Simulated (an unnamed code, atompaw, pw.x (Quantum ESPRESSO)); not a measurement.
**Equation-of-state test of one PAW (atompaw) potential (ruthenium (Ru))**

atompaw 4.2.0.5 input, output lines left out:

```
Ru 44
GGA-PBESOL scalarrelativistic loggrid 1500 logderivrange -8 5 326
5 5 4 0 0 0
5 0 1
5 1 0
4 2 7
0 0 0
c
c
c
v
v
c
c
v
v
c
v
2
2.30 2.20 1.70 1.70
n
n
y
1.75
n
custom rrkj gramschmidtortho sinc
bessel
1.45
2.30
1.65
1.75
2.30
2.30
```

Atomic tests: cutoffs needed: 30 Ry and 55 Ry (the cutoffs (Ry, on a coarse ladder) from which the occupation-weighted sum of valence levels, in a spherical-Bessel basis at the reference potential, stays within 10 and 1 mRy of its value at 400 Ry); ghost test: no extra level below or beside the all-electron valence levels (s, p, d, f tested) (spherical-Bessel basis up to 400 Ry, 20 bohr box); lowest eigenvalue of the overlap operator: 0.13 (p channel).

Crystal test: sc Ru in pw.x 7.5, no spin, 13³ k-points, Fermi–Dirac smearing 0.01 Ry, cutoffs 70/700 Ry. The reference is all-electron LAPW (unnamed code) with the same functional, mesh and smearing; V0 and B0 come from Birch–Murnaghan fits to the pressures at five volumes. Errors are pseudo minus all-electron; Δ is the rms difference of the E(V) curves that follow from these fits, minima aligned, over ±6 % about the mean V0. Mesh and smearing are coarse, so the numbers serve the comparison and aren't converged zero-temperature values; the lattice is a test structure that the element need not adopt.

| V (Å³/atom) | P all-electron (GPa) | P pseudo (GPa) |
| --- | --- | --- |
| 14.509 | 14.56 | 16.85 |
| 14.891 | 6.94 | 8.93 |
| 15.273 | 0.32 | 2.09 |
| 15.655 | -5.41 | -3.84 |
| 16.037 | -10.37 | -8.99 |

All-electron: a0 = 2.482 Å (V0 = 15.29 Å³/atom), B0 = 244.4 GPa.

Pseudopotential: mean pressure error (GPa): +1.80; a0 (Å): 2.488; a0 error (%): +0.23; B0 error (%): +0.2; Δ (meV/atom): 5.8.

**Question.** At the middle volume, how do free energy and pressure move when the wave cutoff is lowered (ecutrho held at 700 Ry)?

**Answer.**

```
cutoff (Ry)  shift of F (meV/atom)  shift of P (GPa)
         32                 +248.3             -5.96
         42                  +68.9             -2.17
         56                   +7.3             -0.15
```

The run at the middle volume (84 k-points, 11 iterations) took about 11 s on one core of a shared host (AMD EPYC 9R45 96-Core Processor, 96 threads, 376 GiB, load 22).
